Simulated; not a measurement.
# Ba-137 NMR of the central transition in BaH2

Cell: an entry of the Crystallography Open Database (COD) whose atoms were relaxed with PBE, the cell held.

Space group Pnma (No. 62); a = 6.7920, b = 4.1680, c = 7.8580 Å.

```csv
site,Wyckoff,site symmetry,x,y,z
Ba,4c,.m.,0.2606,0.2500,0.8882
H5,4c,.m.,0.0279,0.2500,0.1812
H9,4c,.m.,0.6459,0.2500,0.9282
```

One atom of each set is listed.

The numbers come from a DFT calculation (r2SCAN, plane waves and PAW, scalar-relativistic, 500 eV cutoff, Γ-centred 4×7×4 k-points, Fermi–Dirac smearing 0.02 eV).

Ba-137 has I = 3/2 and Q = 236.0 mb (Pyykkö 2018); at 21.1 T its Larmor frequency is ν₀ = 100.5 MHz (from the bare nuclear moment; shielding lowers the observed one by a per cent or two). Only the quadrupole interaction is simulated: positions count from each site's isotropic chemical shift, and shift anisotropy, dipolar and J coupling are left out.

Question: What does the Ba-137 spectrum (static powder) show for each site?

Answer: 

| site | first shell | C_Q (MHz) | η | P_Q (MHz) | δ_QIS (ppm) | breadth (kHz) |
| --- | --- | --- | --- | --- | --- | --- |
| Ba | 9 H at 2.60–3.01 Å | 30.3 | 0.77 | 33.1 | -2719 | 2022 |

δ_QIS = −(ν_Q²/30ν₀²)[I(I+1) − 3/4](1 + η²/3) × 10⁶ ppm with ν_Q = 3|C_Q|/[2I(2I−1)]; it falls as 1/B₀² in ppm, and the breadth as 1/B₀ in kHz.

With ν_Q/ν₀ up to 0.15, terms beyond second order are no longer negligible.

Without spin–orbit coupling (the program notes it for Ba) the gradients can shift by some per cent, and by up to a factor of two, as the program warns.

The run behind this (12 atoms in its input) took 93 s (wall time) on one thread of Arm Neoverse N1. The command was `dft run input.yaml --threads 1 --pin off --max-ram 2560MiB --backend cpu --events-out ev --progress --plain --runs-dir out`. The host was shared, so the time is rough. The program was a development build.
